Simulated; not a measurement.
Input deck for the program, then the block of the output on the nuclei.

The cell is a diffraction structure from the COD, relaxed with PBE at fixed cell and then changed (volume scaled by 1.04, ions relaxed).

```yaml
crystal:
  lattice:
    - [1.9686700376, -5.1730906, 0.0]
    - [1.9686700376, 5.1730906, 0.0]
    - [0.0, 0.0, 10.3974470658]
  atoms:
    - { symbol: Ta, position: [0.8016667168, 0.1983332832, 0.75] }
    - { symbol: Ta, position: [0.1983332832, 0.8016667168, 0.25] }
    - { symbol: Ta, position: [0.8662592499, 0.1337407501, 0.0596729685] }
    - { symbol: Ta, position: [0.1337407501, 0.8662592499, 0.5596729685] }
    - { symbol: Ta, position: [0.1337407501, 0.8662592499, 0.9403270315] }
    - { symbol: Ta, position: [0.8662592499, 0.1337407501, 0.4403270315] }
    - { symbol: "N", position: [0.2363285708, 0.7636714292, 0.75] }
    - { symbol: "N", position: [0.7636714292, 0.2363285708, 0.25] }
    - { symbol: "N", position: [0.9530200057, 0.0469799943, 0.6200413418] }
    - { symbol: "N", position: [0.0469799943, 0.9530200057, 0.1200413418] }
    - { symbol: "N", position: [0.0469799943, 0.9530200057, 0.3799586582] }
    - { symbol: "N", position: [0.9530200057, 0.0469799943, 0.8799586582] }
    - { symbol: "N", position: [0.6905137325, 0.3094862675, 0.5733712319] }
    - { symbol: "N", position: [0.3094862675, 0.6905137325, 0.0733712319] }
    - { symbol: "N", position: [0.3094862675, 0.6905137325, 0.4266287681] }
    - { symbol: "N", position: [0.6905137325, 0.3094862675, 0.9266287681] }
kpoints:
  mp_grid: { grid: [8, 8, 3] }
scf:
  occupations: { method: fermi_dirac, width: 0.02 }
hamiltonian:
  xc: pbe
  pseudopotentials: { kind: paw }
output:
  forces: true
  stress: true
  populations: true
  efg:
    quadrupole_moments_barn: { Ta: 3.17, "N": 0.02044 }
    contact_densities: true
relax:
  f_tol: 0.02
  max_steps: 60
```

```sh
dft run input.yaml --threads 4 --pin off --max-ram 8192MiB --backend cpu --events-out ev --progress --plain --runs-dir out
```

The run relaxes the ions first, and the block belongs to the relaxed positions.

Of the output, the block on the nuclei alone is shown; the set-up, the SCF iterations, energies, forces and stress are cut. One atom of each set with nearly equal values is shown.

```
--- PAW observables at the nuclei: V_zz in 10²¹ V/m², potentials from the cell's mean, atoms counted from 1 ---
  atom   1  Ta V_zz =    -9.726511   η = 0.1931   by run symmetry: allowed   C_q = -745.5396 MHz
            electrostatic potential = -14490.137432 V   contact ρ = 8154524.927894 e/Å³
  atom   3  Ta V_zz =    +9.648356   η = 0.3816   by run symmetry: allowed   C_q = +739.5490 MHz
            electrostatic potential = -14490.414490 V   contact ρ = 8154530.876726 e/Å³
  atom   7  N  V_zz =    +0.847232   η = 0.2073   by run symmetry: allowed   C_q = +0.4187 MHz
            electrostatic potential = -521.129378 V   contact ρ = 1414.796452 e/Å³
  atom   9  N  V_zz =    -2.325994   η = 0.7951   by run symmetry: allowed   C_q = -1.1496 MHz
            electrostatic potential = -521.538801 V   contact ρ = 1415.621594 e/Å³
  atom  13  N  V_zz =    +0.666935   η = 0.3777   by run symmetry: allowed   C_q = +0.3296 MHz
            electrostatic potential = -521.293406 V   contact ρ = 1414.743666 e/Å³
```

The relaxation (6 steps) took 44 s of wall time (2.8 min of CPU time) and 1.1 GiB at its peak, on 4 threads of Arm Neoverse V2 (aarch64; 8 cores open to the job, memory cap 8.0 GiB, no GPU), a shared host with a load of 0.4 a core.

Without spin–orbit coupling the gradients at and beside Ta can be off by some per cent, at some sites by more. With these PAW files V_zz is typically within 2 to 3 % of all-electron values, but misses above 10 % occur on Ta.
